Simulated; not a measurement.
Theory: DFT PBE, scalar-relativistic, plane waves, PAW. Settings: cutoff 420 eV, Γ-centred meshes spaced at most about 0.3 Å⁻¹, and about 0.25 Å⁻¹ or finer for metals (2π included), Gaussian smearing. No spin polarisation.

These are static total energies at zero pressure.

Compare these two cells of Ga3SbN2, each relaxed at this level.

A.

Space group R-3m:H (No. 166). a = 5.831 Å, b = 5.831 Å, c = 14.246 Å, α = 90.00°, β = 90.00°, γ = 120.00°
```
atom  site  symmetry       x       y       z
  Ga    9e      .2/m  0.1667  0.3333  0.3333
  Sb    3b       -3m  0.3333  0.6667  0.1667
   N    6c        3m  0.3333  0.6667  0.9306
```

B.

Space group P6mm (No. 183). a = 5.916 Å, b = 5.916 Å, c = 3.188 Å, α = 90.00°, β = 90.00°, γ = 120.00°
| atom | site | symmetry | x | y | z |
| --- | --- | --- | --- | --- | --- |
| Ga | 3c | 2mm | 0.5000 | 0.0000 | 0.3021 |
| Sb | 1a | 6mm | 0.0000 | 0.0000 | 0.5146 |
| N | 2b | 3m. | 0.3333 | 0.6667 | 0.0000 |

Question: Which would you expect to be lower, and how large is the difference?

Answer: B is lower, by 0.31 eV/atom. A has space group R-3m (No. 166), 23.3 Å³/atom and no gap on its mesh; B has space group P6mm (No. 183), 16.1 Å³/atom and no gap. The shortest distance is 1.95 Å (Ga–N) in A and 1.96 Å (Ga–N) in B. The denser one is the lower, and pressure would at first widen the difference. Even the lower one lies +0.34 eV/atom against the reference forms of the elements (uncorrected), so neither is stable at this level. In A, Ga is surrounded by 2 N at 1.95 Å, 2 Sb at 2.91 Å and 4 Ga at 2.92 Å; around Sb lie 6 Ga at 2.91 Å, 2 N at 3.36 Å and 6 N at 3.64 Å; N is surrounded by 3 Ga at 1.95 Å, 1 Sb at 3.36 Å and 3 Sb at 3.64 Å. In B, around Ga lie 2 N at 1.96 Å, 2 N at 2.80 Å, 4 Ga at 2.96 Å and 2 Sb at 3.03 Å; Sb has 6 Ga at 3.03 Å and 2 Sb at 3.19 Å; N is surrounded by 3 Ga at 1.96 Å. Both come from invented guesses. The lowest form computed isn't among them: it has space group P4/mmm (No. 123), 15.4 Å³/atom and lies 13 meV/atom below the best shown.

These runs have no spin–orbit coupling, which can matter for Sb. The zero gap of R-3m may come from the functional, which often closes small gaps. Cells relaxed within their symmetry can be saddle points. Some structure types and database cells were kept out of the candidates from the start, so a known form may be missing.
